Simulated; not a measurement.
**Be started at a second open point in rocksalt PbS, 65 atoms, charge 0**

All numbers come from an electronic-structure code (PAW, plane waves, no spin–orbit coupling) at the single k point (¼, ¼, ¼) without its symmetry partners. The atoms were relaxed with PBEsol in a fixed cell; other functionals are single points on those atoms unless said otherwise. The valence top and gap of the host come from its small cell on a dense mesh, with the band extrema sought between the mesh points, lined up by the mean potential, PBEsol gap 0.19 eV, HSE06 gap 0.71 eV.

Cell: a = 11.800 Å, b = 11.800 Å, c = 11.800 Å, α = 90.00°, β = 90.00°, γ = 90.00°.

Nearest atoms after relaxation, from the placed atom (for vacancies from the middle of the vacant sites): S at 2.12 Å, S at 2.12 Å, S at 2.12 Å, Pb at 2.48 Å, Pb at 3.35 Å, Pb at 3.35 Å, Pb at 3.35 Å.

Chemical potentials μ are those of reference phases of the elements at zero temperature by the same functional (the usual solids, diamond for C, grey Sn, and the molecules H2, N2, O2, F2, Cl2, Br2 and S8).

```csv
functional,E(defect) − E(host) − Σ nμ + q·E_VBM (eV),monopole (eV),alignment (eV),formation energy at E_F = VBM (eV),moment (μB),"wall time, shared host"
PBEsol,1.46,0.00,0.00,1.46,0 (no spin),38 s on NVIDIA H100 (relaxation)
```

Question: Estimate the formation energy and moment that HSE06 gives on these atoms.

Answer: 1.66 eV at E_F = VBM, moment 0 (no spin).

HSE06 one-electron levels near the gap (the ten most localised at most), from the host's valence top:

```
level (eV)  spin  filling  atoms sharing it  element of the atom with most weight
      0.63  both     2.00              11.4                                    Pb
```

The charge may sit partly in a band of the host, at the cell's one k point and not at the band edge; then the formation energy is too high and the charge correction doesn't apply as it stands.

All elements are taken at their own reference at once; growth conditions shift these energies, within the limits that competing phases set.

One k point and a cell of this size can leave errors of several tenths of an eV in such numbers.
